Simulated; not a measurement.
# Electric field gradients in HfSeO

Theory: DFT PBEsol, scalar-relativistic, plane waves, PAW. Cutoff 420 eV, 9×9×6 k-points (Γ-centred), fixed occupations. No spin polarisation.

Relaxed structure:
```yaml
crystal:
  lattice:
    - [3.44928, 0.00000, 0.00000]
    - [-1.72464, 2.98717, 0.00000]
    - [0.00000, 0.00000, 5.30084]
  atoms:
    - { symbol: Hf, position: [0.00000, 0.00000, 0.93466] }
    - { symbol: Se, position: [0.33333, 0.66667, 0.26471] }
    - { symbol: O, position: [0.66667, 0.33333, 0.80064] }
```

The cell was built by swapping an element in a database structure (itself possibly hypothetical) and relaxing; it need not be the stable form of this composition. Spin–orbit coupling is left out, which matters for gradients at heavy nuclei.

Give V_zz (10²¹ V/m²) and the asymmetry η at each distinct site.

Results:

```tsv
atom	V_zz	η
Hf (atom 1)	25.52	0.00
Se (atom 2)	0.148	0.00
O (atom 3)	-1.75	0.00
```

Run time: the run behind this (3 atoms in its input, 2 SCF iterations) needed 30 s of wall time on one thread (processor not recorded). The program was a development build.
